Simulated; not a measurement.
Elements on the sites of an ideal bcc lattice, at a guessed lattice constant:

```xyz
16
Lattice="6.3858 0.0000 0.0000 0.0000 6.3858 0.0000 0.0000 0.0000 6.3858" Properties=species:S:1:pos:R:3 pbc="T T T"
Cu    0.0000    0.0000    0.0000
Cu    3.1929    3.1929    0.0000
Cu    3.1929    0.0000    3.1929
Cu    4.7893    4.7893    1.5964
Ga    1.5964    1.5964    1.5964
Ga    1.5964    4.7893    1.5964
Ga    1.5964    1.5964    4.7893
Ga    1.5964    4.7893    4.7893
W     0.0000    3.1929    0.0000
W     0.0000    0.0000    3.1929
W     0.0000    3.1929    3.1929
W     3.1929    3.1929    3.1929
Au    3.1929    0.0000    0.0000
Au    4.7893    1.5964    1.5964
Au    4.7893    1.5964    4.7893
Au    4.7893    4.7893    4.7893
```

Cell and atoms were relaxed without symmetry on coarser meshes and computed once more. Level of theory: DFT PBE, scalar-relativistic, plane waves, PAW.

Cutoff 420 eV; k points 6×5×5 on the computed 16-atom cell (Γ-centred); Gaussian smearing, width 0.10 eV; no spin polarisation.

The relaxation ran on 2×2×2 (shifted) and then 3×4×3 k points with a smearing of 0.1 eV, from sites shaken by 0.02 Å.

What does the relaxation give?

A volume of 15.46 Å³/atom and no gap on the mesh. It lies 0.21 eV/atom above the elements' standard states (static lattices, no corrections for gases). The atoms leave their sites by 0.43 Å (root mean square) and 0.55 Å at most, and the cell stretches by up to 9.3 % at fixed volume.

```xyz
16
Lattice="6.5506 0.0672 -0.2614 0.0626 5.6975 -0.0267 -0.2599 -0.0306 6.6399" Properties=species:S:1:pos:R:3 pbc="T T T"
Cu    6.2317    5.7329    0.1070
Cu    3.4152    2.8609    6.1294
Cu    2.9260    0.0311    3.4022
Cu    4.5568    4.2957    1.7275
Ga    1.7973    1.3398    1.3328
Ga    1.9657    4.3314    1.3254
Ga    1.2276    1.4927    5.1942
Ga    1.2011    4.2181    5.2297
W     6.3761    3.0187    0.1161
W     0.2370    5.5738    3.0121
W     0.2491    2.8706    2.9256
W     2.7967    2.8878    3.4279
Au    3.2276    5.6576    6.1885
Au    4.5404    1.5143    1.7094
Au    5.0870    1.4687    4.5460
Au    5.0201    4.2832    4.4528
```

The final mesh leaves forces up to 0.12 eV/Å and stresses up to 0.2 GPa: the relaxation ran on a coarser mesh, so the cell's shape, its bonds and its energy belong partly to that mesh.

Spin-orbit coupling is left out, which matters for the bands of heavy elements.

Cost: 2 runs of about 23 core-minutes in all (earlier runs that led there not counted), on Arm Neoverse V1 (shared hosts).